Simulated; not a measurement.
KYSe₂ as one 4-atom ordering (R-3m) on the rocksalt lattice, relaxed with r2SCAN in a PAW code. The symmetry is R-3m (No. 166, trigonal); a = 4.200 Å, c = 22.831 Å in the conventional setting, 29.07 Å³ an atom. Around K lie 6 Se at 3.30 Å; around Y lie 6 Se at 2.89 Å; around Se lie 3 Y at 2.89 Å and 3 K at 3.30 Å.

The axes x, y and z are those of this cell:
```yaml
crystal:
  lattice:
    - [2.10014, 1.21251, 7.61039]
    - [-2.10014, 1.21251, 7.61039]
    - [0.00000, -2.42503, 7.61039]
  atoms:
    - { symbol: K, position: [0.00000, 0.00000, 0.00000] }
    - { symbol: Y, position: [0.50000, 0.50000, 0.50000] }
    - { symbol: Se, position: [0.23543, 0.23543, 0.23543] }
    - { symbol: Se, position: [0.76457, 0.76457, 0.76457] }
```

Unstrained: The PBE gap is indirect, 1.940 eV (Γ to F), below the direct gap of 2.730 eV at F. With r2SCAN the valence top lies at Γ and the conduction bottom at F, 2.358 eV higher; the smallest vertical gap, at F, is 3.166 eV. With HSE06 the valence top lies at Γ and the conduction bottom at F, 2.812 eV higher; the smallest vertical gap, at F, is 3.704 eV. Meshes: PBE 8×8×8, r2SCAN 8×8×8, HSE06 6×6×6. Strains are changes of length per length, and xy shears are angles. After each strain the atoms were relaxed again with r2SCAN within the symmetry that the strain leaves, so tilts or polar shifts that break it weren't tested; points keep the names that they have in the unstrained zone. The cell comes from a prototype generator: it can be a known phase or a hypothetical one. Spin polarisation is off.

Q: Estimate what isotropic +0.5 % on every length does to the gap.

A: PBE: the gap goes from 1.940 to 1.973 eV (+0.033 eV); with r2SCAN the top three valence levels at Γ, grouped 2+1 from the top over 316 meV, become 2+1 over 305 meV. r2SCAN: the gap goes from 2.358 to 2.391 eV (+0.033 eV). HSE06: the gap goes from 2.812 to 2.848 eV (+0.036 eV). The r2SCAN energy rises by 0.9 meV an atom.

Q: Apply isotropic +1.5 % on every length. How far does the gap move, against the unstrained cell?

A: PBE: the gap goes from 1.940 to 2.035 eV (+0.095 eV); with r2SCAN the top three valence levels at Γ, grouped 2+1 from the top over 316 meV, become 2+1 over 285 meV. r2SCAN: the gap goes from 2.358 to 2.453 eV (+0.095 eV). HSE06: the gap goes from 2.812 to 2.916 eV (+0.104 eV). The r2SCAN energy rises by 7.1 meV an atom.

Q: For epitaxial -1.0 % in the xy plane, how far does the free direction move, and what happens to the gap?

A: The normal strain at zero normal stress is +0.66 %, 0.66 of the in-plane strain with the sign turned. PBE: the gap goes from 1.940 to 1.868 eV (-0.072 eV); with r2SCAN the top three valence levels at Γ, grouped 2+1 from the top over 316 meV, become 2+1 over 408 meV. r2SCAN: the gap goes from 2.358 to 2.284 eV (-0.074 eV). HSE06: the gap goes from 2.812 to 2.734 eV (-0.078 eV).

Q: Estimate what xy shear, engineering strain (angle) +4.0 % does to the gap.

A: PBE: the gap goes from 1.940 to 1.850 eV (-0.090 eV); with r2SCAN the top three valence levels at Γ, grouped 2+1 from the top over 316 meV, become 1+1+1 over 408 meV. r2SCAN: the gap goes from 2.358 to 2.264 eV (-0.094 eV). The r2SCAN energy rises by 4.4 meV an atom.

The runs are scalar-relativistic, without spin-orbit coupling.

The splittings at Γ are without spin-orbit coupling, which regroups them where it is of like size or larger.

Wall time of the runs with 4 atoms in the input: PBE single point (5 runs), 3.8 to 13 s each; r2SCAN single point (5 runs), 10 to 36 s each; HSE06 single point (4 runs), 4.1 to 4.5 min each. They ran on 4 threads of Arm Neoverse V1. Launch command: `dft run input.yaml --threads 4 --pin off --max-ram 4608MiB --backend cpu --events-out ev --progress --plain --runs-dir out`. This isn't a like-for-like benchmark. The hosts were shared, so the times are rough. The program was a development build.
